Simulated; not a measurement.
# Formation energy of OsO2 (CdI2-type structure)

The computed numbers are results of PBE, scalar-relativistic (collinear spin) in a plane-wave PAW code at 420 eV, 14×14×6 k-mesh, Gaussian smearing of 0.05 eV; PAW files: the program's generated set soft_2.

The start was a prototype's sites filled with these elements. The Crystallography Open Database lists the compound in space group P42/mnm, so this is a trial structure.

The structure is trigonal, space group P-3m1 (No. 164). Conventional cell: a = 2.779 Å, b = 2.779 Å, c = 5.951 Å, α = 90.00°, β = 90.00°, γ = 120.00°. Os (site symmetry -3m) has 6 O at 2.06 Å as nearest neighbours. O (site symmetry 3m) has 3 Os at 2.06 Å as nearest neighbours. (Neighbours are counted to 15 % beyond the shortest distance.)

The elements were computed in their standard states (gases as isolated molecules) with the same datasets, cutoff and functional. Total energies depend on the potentials used, so only differences within one code and one set of settings carry meaning.

Energy of the relaxed cell (3 atoms, smearing extrapolated to zero): -12516.111 eV. Elements, in eV/atom: Os -11384.546, O -564.968.

**Question.** What is the formation energy?

**Answer.** [-12516.111 − (1 × -11384.546 + 2 × -564.968)] / 3 = -0.54 eV/atom, or -52 kJ per mole of atoms.

The value is for 0 K, without zero-point energy and without any correction for the binding of gas molecules. Uncorrected semilocal values for oxides, chalcogenides and halides often miss by tenths of an eV an atom. A negative value shows stability against the elements alone, not against other compounds or structures.

For elements this heavy, spin–orbit coupling would shift levels and gaps; it isn't included here. The structure is built of weakly bound layers, and this functional has no dispersion term, so their spacing and all that hangs on it (volume, the soft elastic constants, low modes, dielectric constants) are poorly given.

Cost: the run behind this (3 atoms in its input, 2 SCF iterations) needed 34 s (wall time) on 2 threads of Arm Neoverse V2, with a peak memory of 0.63 GiB. Command: `dft run input.yaml --threads 2 --pin off --max-ram 2662MiB --backend cpu --events-out ev --progress --plain --runs-dir out`. The host was shared, so the time is rough. The program was a development build.
